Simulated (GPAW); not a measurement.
CuO:

```xyz
2
Lattice="2.8363 0.0000 0.0000 -1.4182 2.4563 0.0000 0.0000 0.0000 2.7681" Properties=species:S:1:pos:R:3 pbc="T T T"
Cu    0.0000    0.0000    0.0000
O     1.4182    0.8188    1.3841
```

Measurements of this composition are mostly on another form, of space group No. 15.

- Program: GPAW 26.7.0
- Task: relaxation of cell and atoms
- Functional: PBEsol
- Dispersion: D3(BJ)
- Potentials or basis: PAW data sets generated in the run's folder for this functional
- Cutoff: 800 eV
- Basis: pw
- k mesh: 8 × 8 × 7
- Occupations: fermi-dirac, width 0.05 eV
- Spin: no spin polarisation

At the start: pressure -11.9 GPa; volume 9.64 Å³/atom.

Q: How do energy, volume and symmetry change on relaxing?

A: Over 8 steps the energy falls by 27.2 meV/atom and the volume is 9.09 Å³/atom (-5.8 %); space group P-6m2 (No. 187, to 0.05 Å).

The path:
```tsv
step	energy change (eV)	largest force (eV/Å)	pressure (GPa)	volume (Å³)
1	0.0000	0.0000	-11.91	19.29
2	-0.0219	0.0000	-9.33	18.99
3	-0.0511	0.0000	1.80	17.98
4	-0.0523	0.0000	0.55	18.08
5	-0.0530	0.0000	0.10	18.13
6	-0.0543	0.0000	-0.51	18.20
7	-0.0545	0.0000	-0.29	18.19
8	-0.0544	0.0000	-0.04	18.18
```

Final structure:
```
Cu O
1.0
     2.81395    0.00000    0.00000
    -1.40698    2.43696    0.00000
     0.00000    0.00000    2.65050
Cu O
1 1
Direct
  0.00000 0.00000 0.00000
  0.66667 0.33333 0.50000
```

Caveat: with this Cu data set, volumes or pressures lay over 1.5 % or 2 GPa off other programs in two to four cells of ten; the real-space grid changes only in steps as the cell moves; an odd number of electrons without spin polarisation forces a metal; a magnetic or distorted state may lie lower; the run has no spin polarisation; pairwise dispersion overbinds metals, which lowers pressure and volume.

The PBEsol+D3(BJ) cell relaxation behind this (2 atoms in its input) took 76 s of wall time on one thread of Arm Neoverse V2. The host was shared, so the time is rough.
